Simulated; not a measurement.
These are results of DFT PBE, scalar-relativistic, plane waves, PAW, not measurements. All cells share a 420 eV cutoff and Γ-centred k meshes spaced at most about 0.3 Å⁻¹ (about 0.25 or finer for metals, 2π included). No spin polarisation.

Temperature and zero-point effects are left out.

Question: Which of these relaxed structures of GaSb₂ is the lowest in energy?
A.

Space group Pn-3m:1 (No. 224). a = 5.971 Å, b = 5.971 Å, c = 5.971 Å, α = 90.00°, β = 90.00°, γ = 90.00°
| atom | site | symmetry | x | y | z |
| --- | --- | --- | --- | --- | --- |
| Ga | 2a | -43m | 0.0000 | 0.0000 | 0.0000 |
| Sb | 4b | .-3m | 0.2500 | 0.2500 | 0.2500 |

B.

Space group P6/mmm (No. 191). a = 3.201 Å, b = 3.201 Å, c = 8.939 Å, α = 90.00°, β = 90.00°, γ = 120.00°
| atom | site | symmetry | x | y | z |
| --- | --- | --- | --- | --- | --- |
| Ga | 1b | 6/mmm | 0.0000 | 0.0000 | 0.5000 |
| Sb | 2e | 6mm | 0.0000 | 0.0000 | 0.8252 |

C.

Space group C2/m (No. 12). a = 18.182 Å, b = 3.115 Å, c = 6.005 Å, α = 90.00°, β = 91.09°, γ = 90.00°
```csv
atom,site,symmetry,x,y,z
Ga,4i,m,0.2491,0.5000,0.7936
Sb,4i,m,0.4181,0.5000,0.9842
Sb,4i,m,0.3686,0.5000,0.4688
```

Answer: C. The next of these, B, lies 77 meV/atom higher. Forms: C C2/m; B P6/mmm; A anti-cuprite type, Pn-3m. Counting Sb atoms around Ga (those within 1.25 times the shortest such distance or 1.15 times the sum of covalent radii): C has Ga 4; B has Ga 2; A has Ga 4. C holds Sb–Sb chains (shortest 2.98 Å) (bonds between like non-metal atoms; other contacts aren't counted). Origin: A and B, invented; C, invented, then shaken at random and relaxed again. Shaken at random and relaxed again, B falls into a cell with space group Amm2 (No. 38), 70 meV/atom lower, so it is a saddle point or a shallow minimum. The lowest form computed isn't among them: it has space group P-3m1 (No. 164), 26.3 Å³/atom and lies 55 meV/atom below the best shown. Even the lowest of the cells shown lies +0.10 eV/atom against the elements.

These runs have no spin–orbit coupling, which can matter for Sb. Cells without such a test can be saddle points. Some candidate types were left out of the draw beforehand, so a known form may be missing.
